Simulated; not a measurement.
Level of theory: DFT PBE, scalar-relativistic, plane waves, PAW. Settings: cutoff 420 eV, Γ-centred meshes spaced at most about 0.3 Å⁻¹, and about 0.25 Å⁻¹ or finer for metals (2π included), Gaussian smearing. No spin polarisation.

All energies are static (0 K, no zero-point motion).

Two forms of Ta2AlN3 were relaxed alike.

A.

```
Ta Al N
1.0
     5.18833    0.00000    0.00000
     0.00000    2.94412    0.00000
    -0.06841    0.00000    7.96346
Ta Al N
4 2 6
Direct
  0.94515 0.25000 0.67505
  0.39127 0.75000 0.66967
  0.05486 0.75000 0.32495
  0.60873 0.25000 0.33033
  0.74750 0.75000 0.99519
  0.25250 0.25000 0.00481
  0.25627 0.25000 0.48088
  0.74374 0.75000 0.51912
  0.91496 0.25000 0.13540
  0.41407 0.75000 0.15021
  0.08504 0.75000 0.86460
  0.58593 0.25000 0.84979
```

B.

```
Ta Al N
1.0
     2.92826    0.00000    0.00000
    -1.46413    2.53595    0.00000
     0.00000    0.00000    8.36600
Ta Al N
2 1 3
Direct
  0.00000 0.00000 0.17315
  0.00000 0.00000 0.82685
  0.00000 0.00000 0.50000
  0.66667 0.33333 0.00000
  0.66667 0.33333 0.34664
  0.66667 0.33333 0.65336
```

Question: Which form is favoured at zero pressure, and by what margin per atom?

Answer: They are level within the accuracy (2 meV/atom apart, with B the lower in these runs). A has Ta and Al ordered on rock salt sites, space group P2_1/m (No. 11), 10.1 Å³/atom and no gap on its mesh; B has Ta and Al ordered on tungsten carbide sites, space group P-6m2 (No. 187), 10.4 Å³/atom and no gap. In A, Ta on its first site is surrounded by 6 N at 2.19–2.34 Å, 2 Ta at 2.74 Å, 2 Ta at 2.94 Å and 3 Al at 3.06–3.12 Å; Al is surrounded by 6 N at 2.04–2.13 Å, 6 Al at 2.94–3.01 Å and 6 Ta at 3.06–3.17 Å; around N on its first site lie 6 Ta at 2.19–2.24 Å; 3 more sites not described. In B, Ta has 6 N at 2.23 Å, 1 Al at 2.73 Å and 7 Ta at 2.90–2.93 Å; Al has 6 N at 2.12 Å and 2 Ta at 2.73 Å; N on a site of symmetry -6m2 has 6 Ta at 2.23 Å; 1 more site not described. Origin: A, invented, then shaken at random and relaxed again; B, invented.

For metals, differences of a few meV/atom aren't resolved. These runs have no spin–orbit coupling, which can matter for Ta. Cells relaxed within their symmetry can be saddle points.
